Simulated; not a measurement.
HfSnO4 on the sites of the cubic fluorite structure, 6 atoms and 64 valence electrons in a cell of about 65 Å³, was run 10 times, each time on 4 threads of AMD EPYC 9R45 96-Core Processor (Zen 5), on a shared host.

```
                   run  k mesh  irreducible k  cutoff (eV)  plane waves  bands  SCF iterations  wall time  peak host memory (GiB)
       relaxation, PBE   8×8×8             65          420         1293     39              91          ?                       ?
    relaxation, r2SCAN   8×8×8             65          500         1683     39              38          ?                       ?
            bands, PBE   8×8×8             65          420         1251     37               8          ?                       ?
  single point, r2SCAN   8×8×8             65          500         1683     37               8        2 s                    0.69
   single point, HSE06   6×6×6             32          420         1251     37              19          ?                       ?
 single point, PBE+SOC   8×8×8             65          420         1251     74              12      7.3 s                     1.1
field response, r2SCAN   8×8×8            150          500         1683     39              14          ?                       ?
    relaxation, PBEsol   8×8×8             65          420         1251     39              48      6.5 s                    0.56
     Γ phonons, PBEsol   6×6×6             68          420         1251     39              16       51 s                     1.2
    single point, PBE0   6×6×6             32          420         1251     37              20       83 s                     3.4
```

(1) What time and memory did the runs marked ? need?

Answers

(1)
```csv
run,wall time,peak host memory (GiB)
"relaxation, PBE",9.6 s,0.57
"bands, PBE",1.3 s,0.52
"single point, HSE06",82 s,3.4
"relaxation, r2SCAN",8.8 s,0.73
"field response, r2SCAN",110 s,3.4
```

Only the levels marked +SOC include spin-orbit coupling.
